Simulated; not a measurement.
## PC2 and its competing phases

Computed with an electronic-structure code, DFT PBE, scalar-relativistic, plane waves, PAW. Settings: cutoff 420 eV, Γ-centred meshes spaced at most about 0.3 Å⁻¹, and about 0.25 Å⁻¹ or finer for metals (2π included), Gaussian smearing. No spin polarisation.

Energies over the elements count from the elements' standard structures at the same level, with no fitted energy shifts. The references include black phosphorus.

All energies are static (0 K, no zero-point motion). No dispersion correction is applied, so the spacing and binding between layers, chains or molecules are poorly described. The reference forms of C and P are held partly by dispersion forces, which this level lacks.

The only competitors are the elements: no database compound of this system was among the rivals.

The candidate was reached from: LaSe2 type (P4/nmm).

Space group P4/nmm:1 (No. 129). a = 2.573 Å, b = 2.573 Å, c = 10.426 Å, α = 90.00°, β = 90.00°, γ = 90.00°
```
atom  site  symmetry       x       y       z
   P    2c       4mm  0.0000  0.5000  0.6755
   C    2c       4mm  0.0000  0.5000  0.3287
   C    2a      -4m2  0.0000  0.0000  0.0000
```

Question: Where does it stand against these competitors?

Answer: Not stable. Its formation energy is 1.933 eV/atom. The lowest competing mixture at this composition is this:

| phase | space group | source | share of atoms | ΔE_f (eV/atom) |
| --- | --- | --- | --- | --- |
| P | - | element | 0.3333 | -0.0005 |
| C | - | element | 0.6667 | -0.0002 |

The lowest database cells of P (-0.0005) and C (-0.0002) lie slightly below the reference, hence the non-zero entries.

The mixture lies at 0.000 eV/atom, and the candidate lies 1.93 eV/atom above it. The candidate matches no cell in the subsets of the Crystallography Open Database and the Materials Project at hand. The margin is far too high for a likely synthesis.
